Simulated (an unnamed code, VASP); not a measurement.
# One calculation of Bi, two programs

```xyz
2
Lattice="0.0000 3.2195 3.2195 3.2195 0.0000 3.2195 3.2195 3.2195 0.0000" Properties=species:S:1:pos:R:3 pbc="T T T"
Bi    0.0000    0.0000    0.0000
Bi    1.6098    1.6098    1.6098
```

Alike in both runs: task relaxation of cell and atoms; functional PBE; k mesh 10 × 10 × 10; occupations fermi-dirac, width 0.05 eV; no spin polarisation.

```csv
,VASP,unnamed code
version,VASP 6.6.1,unnamed code
potentials or method,"VASP PAW PBE potentials, release 64 (Bi_d)","PAW with the unnamed code's earlier generated frozen-core files (soft_1), scalar-relativistic"
plane-wave cutoff (eV),600,420
valence electrons in the cell,30,30
```

The unnamed code gave:

- relaxed volume (Å³/atom): 48.36
- relaxed cell length with the largest relative difference (Å): 5.152
- energy change over the relaxation (meV/atom): -811

Question: Which values does VASP return?

Answer: Relaxed volume (Å³/atom): 48.38; relaxed cell length with the largest relative difference (Å): 5.153; energy change over the relaxation (meV/atom): -805.

Caveats: the volume moved by over 15 % (VASP).

Time and hardware:

|  | VASP | unnamed code |
| --- | --- | --- |
| wall time | not given | 27 s |
| run on | 1 core | 1 thread |
| processor | Intel Xeon Platinum 8375C (Ice Lake) | Arm Neoverse V2 |
| launch command | `mpirun -np 1 vasp_std > vasp.out` | `dft run input.yaml --threads 1 --pin off --max-ram 2048MiB --backend cpu --events-out ev --progress --plain --runs-dir out` |

Each time is that of a single run on a host shared with other jobs, which can slow it. The unnamed code's time covers its whole relaxation, of 9 steps. The unnamed code was a development build. These times show the scale of the cost.
